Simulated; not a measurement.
Computed with DFT PBE, scalar-relativistic, plane waves, PAW. All cells share a 420 eV cutoff and Γ-centred k meshes spaced at most about 0.3 Å⁻¹ (about 0.25 or finer for metals, 2π included). No spin polarisation in the final relaxations.

These are static total energies at zero pressure. All come from trial cells, and lower structures may exist.

Question: Order these relaxed structures of Se by energy, lowest first, with the energy over the lowest of them.
A.

```
Se
1.0
    -2.65365    2.65365    2.65365
     2.65365   -2.65365    2.65365
     2.65365    2.65365   -2.65365
Se
3
Direct
  0.00000 0.50000 0.50000
  0.50000 0.00000 0.50000
  0.50000 0.50000 0.00000
```

B.

```
Se
1.0
     7.07836    0.00000    0.00000
    -3.53918    6.13004    0.00000
     0.00000    0.00000    3.52820
Se
6
Direct
  0.00000 0.00000 0.00000
  0.50000 0.00000 0.50000
  0.50000 0.50000 0.50000
  0.00000 0.50000 0.50000
  0.33333 0.66667 0.00000
  0.66667 0.33333 0.00000
```

C.

```
Se
1.0
     2.97707    0.00000    0.00000
     0.00000    3.40241    0.00000
     0.00000    0.00000    6.11908
Se
2
Direct
  0.50000 0.00000 0.31681
  0.50000 0.00000 0.68319
```

Answer: C (0 meV/atom), A (105 meV/atom), B (411 meV/atom). Forms: C Pmmm; A Im-3m; B P6/mmm. Counting all near atoms (those within 1.25 times the shortest such distance or 1.15 times the sum of covalent radii, 1.27 where that leaves under three; a plus sign parts nearer from farther groups; the shortest distance is added where it exceeds 1.18 times the sum of covalent radii; a slash parts the counts of unlike sites): C has Se 1+2; A has Se 4; B has Se 4/6/2+18 from 3.5 Å.

Weakly bound directions are ill-defined at this level, which has no dispersion term (Pmmm), and this can change margins and order among such cells. A magnetic state wasn't ruled out in cells without spin, among them Im-3m, P6/mmm. Cells relaxed within their symmetry can be saddle points. The part of the Crystallography Open Database at hand lists Se in space groups No. 14, 148, 152, 154, 166 and others; sharing a group (Im-3m) doesn't make a cell the listed structure. Some types were kept out of the candidates beforehand, so the set may lack a known form.

Time and hardware: 3 of the runs behind this (PBE cell relaxation; inputs of 2 to 6 atoms) took 73 s to 5.8 min of wall time each, on one thread of Arm Neoverse N1 or Intel Xeon Platinum 8259CL (Skylake/Cascade Lake). Launch command: `dft run input.yaml --threads 1 --pin off --max-ram 2560MiB --backend cpu --events-out ev --progress --plain --runs-dir out`. The hosts were shared with other jobs. The program was a development build.
